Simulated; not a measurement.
**EuBr₂ (MoSi2-type structure)**

Level of theory: DFT, PBE+U (U_eff = 6 eV on Eu 4f), scalar-relativistic, collinear spin; plane waves to 420 eV with PAW datasets, Γ-centred 8×8×8 mesh, 0.05 eV Gaussian smearing; PAW files: the program's generated set soft_2.

```
CELL_PARAMETERS angstrom
-1.92652 1.92652 7.20697
1.92652 -1.92652 7.20697
1.92652 1.92652 -7.20697
ATOMIC_POSITIONS crystal
Eu 0.00000 0.00000 0.00000
Br 0.38028 0.38028 0.00000
Br 0.61972 0.61972 0.00000
```

The cell came from substitution into a structure type; no database entry of this phase was matched, which doesn't show that none exists.

The geometry is fixed. Moments are started on Eu in several ways. q is the propagation vector of an order in a doubled cell, in units of this cell's reciprocal vectors; doubled cells take an equivalent mesh or are counted from a ferromagnetic run in the same cell, unless said otherwise. Energies count from the first row, the state in which the cell was relaxed.

The starts:
- ferromagnetic
- no spin polarisation
- antiparallel, q = (0, 0, 1/2)
- antiparallel, q = (0, 1/2, 0)
- antiparallel, q = (1/2, 1/2, 1/2)

Question: Which start ends lowest?

Answer: Lowest, alike within 0.5 meV/atom: ferromagnetic; antiparallel, q = (1/2, 1/2, 1/2), though «antiparallel, q = (0, 1/2, 0)» lies within 1.0 meV/atom, too near to part.

```tsv
start	largest typed moment (μB)	ΔE (meV/atom)	gap on the mesh (eV)	P (GPa)	final spin moments (μB)
ferromagnetic	7.63*	0.0	2.07	0.0	Eu 6.94
no spin polarisation	0.00	3442.4	metal	-1.6	none
antiparallel, q = (0, 0, 1/2)	7.00*	1.6	2.41	0.0	Eu 6.93, -6.93
antiparallel, q = (0, 1/2, 0)	7.00*	1.0	2.39	0.0	Eu 6.93, -6.93
antiparallel, q = (1/2, 1/2, 1/2)	7.00*	0.0	2.07	0.0	Eu 6.94, -6.94
```

A star marks runs that didn't start from the typed moments alone: they went on from the state of an earlier run.

The atoms aren't at rest in: no spin polarisation (forces up to 0.19 eV/Å), so relaxing would lower that row.

The row without spin polarisation prices the pairing of the open shell's electrons, in one of several fillings that the shell can take under U, not a magnetic ordering energy.

Only orders that fit these small cells were tried, so the real crystal's order may be another.

Hund's first rule gives Eu²⁺ with 7 f electrons 7 unpaired spins, a spin moment of 7 μB; the run has 6.94 μB on Eu (atomic spheres) and 7.01 f electrons on orthogonalised orbitals. The moment is close to the ion's, so in this run the shell is localised and nearly fully polarised.

Spin–orbit coupling, which matters for such heavy elements, is left out. Site moments are of spin, integrated over atomic spheres. The structure is built of weakly bound layers, and this functional has no dispersion term, so their spacing and all that hangs on it (volume, the soft elastic constants, low modes, dielectric constants) are poorly given.

Cost: 7 of the runs behind this (inputs of 3 to 6 atoms) took 17 to 93 s of wall time each (median 77 s), on 2 threads of Arm Neoverse N1. For example: PBE+U single point (2 runs, 3 to 6 atoms), 32 to 57 s each; PBE+U fixed-volume relaxation (3 atoms), 77 s. Launch command: `dft run input.yaml --threads 2 --pin off --max-ram 2662MiB --backend cpu --events-out ev --progress --plain --runs-dir out`. This isn't a like-for-like benchmark. The hosts were shared, so the times are rough. The program was a development build.
